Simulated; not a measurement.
Method: DFT PBE, scalar-relativistic, plane waves, PAW. All cells share a 420 eV cutoff and Γ-centred k meshes spaced at most about 0.3 Å⁻¹ (about 0.25 or finer for metals, 2π included). No spin polarisation in the final relaxations.

These are static total energies at zero pressure. All come from trial cells, and lower structures may exist.

Question: Order these relaxed structures of CuSn5 by energy, lowest first, with the energy over the lowest of them.
A.

```cif
data_structure
_symmetry_space_group_name_H-M 'P-3m1'
_symmetry_Int_Tables_number 164
_cell_length_a 3.4992
_cell_length_b 3.4992
_cell_length_c 14.3726
_cell_angle_alpha 90.000
_cell_angle_beta 90.000
_cell_angle_gamma 120.000
_cell_volume 152.41
loop_
_atom_site_label
_atom_site_type_symbol
_atom_site_symmetry_multiplicity
_atom_site_Wyckoff_symbol
_atom_site_fract_x
_atom_site_fract_y
_atom_site_fract_z
_atom_site_occupancy
Cu1 Cu 1 b 0.00000 0.00000 0.50000 1
Sn1 Sn 2 d 0.66667 0.33333 0.62790 1
Sn2 Sn 2 d 0.66667 0.33333 0.18788 1
Sn3 Sn 1 a 0.00000 0.00000 0.00000 1
```

B.

```cif
data_structure
_symmetry_space_group_name_H-M 'P-6m2'
_symmetry_Int_Tables_number 187
_cell_length_a 3.4704
_cell_length_b 3.4704
_cell_length_c 14.5880
_cell_angle_alpha 90.000
_cell_angle_beta 90.000
_cell_angle_gamma 120.000
_cell_volume 152.15
loop_
_atom_site_label
_atom_site_type_symbol
_atom_site_symmetry_multiplicity
_atom_site_Wyckoff_symbol
_atom_site_fract_x
_atom_site_fract_y
_atom_site_fract_z
_atom_site_occupancy
Cu1 Cu 1 e 0.66667 0.33333 0.00000 1
Sn1 Sn 2 h 0.33333 0.66667 0.87068 1
Sn2 Sn 1 d 0.33333 0.66667 0.50000 1
Sn3 Sn 2 i 0.66667 0.33333 0.31510 1
```

Answer: A (0 meV/atom), B (15 meV/atom). Forms: A P-3m1; B Cu and Sn ordered on hcp sites, P-6m2. Counting all near atoms (those within 1.25 times the shortest distance at each site; a plus sign parts nearer from farther groups; a slash parts the counts of unlike sites): A has Cu 6, Sn 3+3/12; B has Cu 6, Sn 3+3/12. Even the lowest lies +0.10 eV/atom against the elements.

Cells relaxed within their symmetry can be saddle points. Some candidate types were left out of the draw beforehand, so a known form may be missing.

Cost: of two of the runs behind this (PBE cell relaxation; inputs of 6 atoms), the shorter took 5.1 min of wall time and the longer 13 min, on one thread of Arm Neoverse V2. Launch command: `dft run input.yaml --threads 1 --pin off --max-ram 2560MiB --backend cpu --events-out ev --progress --plain --runs-dir out`. The hosts were shared, and the program was a development build.
